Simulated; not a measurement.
## What DFT gives for CdAg

```xyz
2
Lattice="3.5479 0.0000 0.0000 0.0000 3.5479 0.0000 0.0000 0.0000 3.5479" Properties=species:S:1:pos:R:3 pbc="T T T"
Cd    1.7739    1.7739    1.7739
Ag    0.0000    0.0000    0.0000
```

Single point with PBE, spin-orbit coupling. Cutoff 420 eV, PAW datasets, 10×10×10 Γ-centred k mesh, fermi-dirac filling (width 0.0123 eV).

The state carries no moments; the state need not be the lowest.

**Question.** What is the formation energy?

**Answer.** 0.02 eV an atom against the elements' usual phases (free molecules for gases, crystals otherwise, with no correction for O₂ or N₂), too near zero to call. Relaxing would lower it.

**Question.** What happens at the Fermi level?

**Answer.** It is a metal, with about 0.68 states/eV a cell as the mean within 0.25 eV of the Fermi level.

**Question.** How is the charge shared?

**Answer.** Bader charges in e: Cd +0.21, Ag -0.21. In the mean Cd gives up most and Ag takes most.

**Question.** Are the atoms at rest?

**Answer.** The forces vanish by the symmetry of the sites.

**Question.** What does the stress say?

**Answer.** The pressure is -7.1 GPa (compression positive), so with the atoms held at these fractions the cell would first shrink.

Origin: a known structure type with other elements, at an estimated volume, so it need not be a known compound. Caveats: started without moments under time reversal, so no moment could form.

Timing: the run behind this (2 atoms in its input) took 21 s (wall time) on 2 threads (processor not recorded). The program was a development build.
